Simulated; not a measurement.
Computed with DFT PBE, scalar-relativistic, plane waves, PAW. All cells share a 420 eV cutoff and Γ-centred k meshes spaced at most about 0.3 Å⁻¹ (about 0.25 or finer for metals, 2π included). No spin polarisation.

All energies are static (0 K, no zero-point motion).

Two relaxed structures of B4MoRu:

1.

```xyz
6
Lattice="3.0034 0.0000 0.0000 -1.5017 2.6010 0.0000 0.0000 0.0000 6.7176" Properties=species:S:1:pos:R:3 pbc="T T T"
B     0.0000    1.7340    5.0366
B     0.0000    1.7340    1.6810
B     1.5017    0.8670    5.0366
B     1.5017    0.8670    1.6810
Mo    0.0000    0.0000    3.3588
Ru    0.0000    0.0000    0.0000
```

2.

```xyz
6
Lattice="0.0000 2.9602 2.9602 2.9602 0.0000 2.9602 2.9602 2.9602 0.0000" Properties=species:S:1:pos:R:3 pbc="T T T"
B     3.6551    3.6551    3.6551
B     2.2653    2.2653    3.6551
B     2.2653    3.6551    2.2653
B     3.6551    2.2653    2.2653
Mo    0.0000    0.0000    0.0000
Ru    1.4801    1.4801    1.4801
```

Problem. Which would you expect to be lower, and how large is the difference?

Solution. Cell 1 is lower, by 0.63 eV/atom. Cell 1 has space group P6/mmm (No. 191), 8.7 Å³/atom and no gap on its mesh; cell 2 has space group F-43m (No. 216), 8.6 Å³/atom and no gap. Cell 1 holds B–B nets (shortest 1.73 Å); cell 2 holds B–B units of three or more atoms (shortest 1.97 Å). In cell 1, B is surrounded by 3 B at 1.73 Å, 3 Mo at 2.41 Å and 3 Ru at 2.42 Å; Mo is surrounded by 12 B at 2.41 Å; around Ru lie 12 B at 2.42 Å. In cell 2, B has 3 B at 1.97 Å, 3 B at 2.22 Å, 3 Ru at 2.44 Å and 3 Mo at 2.47 Å; Mo has 12 B at 2.47 Å and 4 Ru at 2.56 Å; around Ru lie 12 B at 2.44 Å and 4 Mo at 2.56 Å. Both come from invented guesses.

Cells relaxed within their symmetry can be saddle points.
